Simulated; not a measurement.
Theory: DFT PBE, scalar-relativistic, plane waves, PAW. All cells share a 420 eV cutoff and Γ-centred k meshes spaced about 0.3 Å⁻¹ or finer (0.25 for metals, 2π included). No spin polarisation.

All energies are static (0 K, no zero-point motion).

Two relaxed structures of Mg5ZrN2:

A.

```
Mg Zr N
1.0
     3.21267    0.00000    0.00000
    -1.60634    2.78225    0.00000
     0.00000    0.00000   15.36943
Mg Zr N
5 1 2
Cartesian
  0.0000 1.8548 2.5114
  1.6063 0.9274 12.8581
  0.0000 1.8548 10.2322
  0.0000 0.0000 7.6847
  1.6063 0.9274 5.1372
  0.0000 0.0000 0.0000
  0.0000 1.8548 14.0616
  1.6063 0.9274 1.3079
```

B.

```
Mg Zr N
1.0
     3.21206    0.00000    0.00000
     0.00000    3.21206    0.00000
     0.00000    0.00000   26.50814
Mg Zr N
10 2 4
Direct
  0.00000 0.50000 0.79280
  0.00000 0.50000 0.12742
  0.50000 0.00000 0.20720
  0.50000 0.00000 0.87258
  0.00000 0.50000 0.62798
  0.50000 0.00000 0.54248
  0.50000 0.00000 0.37202
  0.00000 0.50000 0.45752
  0.00000 0.50000 0.28758
  0.50000 0.00000 0.71242
  0.00000 0.50000 0.95266
  0.50000 0.00000 0.04734
  0.00000 0.50000 0.87231
  0.00000 0.50000 0.04222
  0.50000 0.00000 0.12769
  0.50000 0.00000 0.95778
```

Question: Which would you expect to be lower, and how large is the difference?

Answer: B is lower, by 8 meV/atom. A has space group P-3m1 (No. 164), 17.2 Å³/atom and no gap on its mesh; B has space group P4/nmm (No. 129), 17.1 Å³/atom and no gap. Counting Mg or Zr atoms around N (for each partner element, those within 1.25 times its shortest distance or 1.15 times the sum of covalent radii, where it is the nearest in units of that sum or under 1.3; a plus sign parts groups by distance over the sum of covalent radii; a slash parts the counts of unlike sites), A has N 3+3 and B has N 1+5/6. In A, around Mg on a site of symmetry 3m lie 3 N at 2.21 Å, 3 Zr at 3.12 Å and 9 Mg at 3.21 Å; Zr is surrounded by 6 N at 2.27 Å, 6 Mg at 3.12 Å and 6 Zr at 3.21 Å; N is surrounded by 3 Mg at 2.21 Å and 3 Zr at 2.27 Å; 2 more sites not described. In B, around Mg on its first site lie 1 N at 2.11 Å and 12 Mg at 3.10–3.21 Å; Zr is surrounded by 1 N at 2.13 Å, 5 N at 2.28–2.37 Å, 4 Mg at 3.11 Å and 8 Zr at 3.21–3.38 Å; N on its first site has 1 Mg at 2.11 Å, 1 Zr at 2.13 Å and 4 Mg at 2.27 Å; 5 more sites not described. Both come from trial cells of a structure search.

For metals, differences of a few meV/atom aren't resolved. Trial moments fell under 0.15 μB along the way in P-3m1 and P4/nmm; another start might hold them. With atoms moved at random, A and B came back.

Wall-clock times with 8 to 16 atoms in the input, where recorded: PBE single point (2 runs), 16 to 54 s each; PBE cell relaxation (2 runs), 62 s to 7.6 min each. They ran on one thread of Arm Neoverse V2. Launch command: `dft run input.yaml --threads 1 --pin off --max-ram 2560MiB --backend cpu --events-out ev --progress --plain --runs-dir out`. This isn't a like-for-like benchmark. The hosts were shared, so the times are rough. The program was a development build.
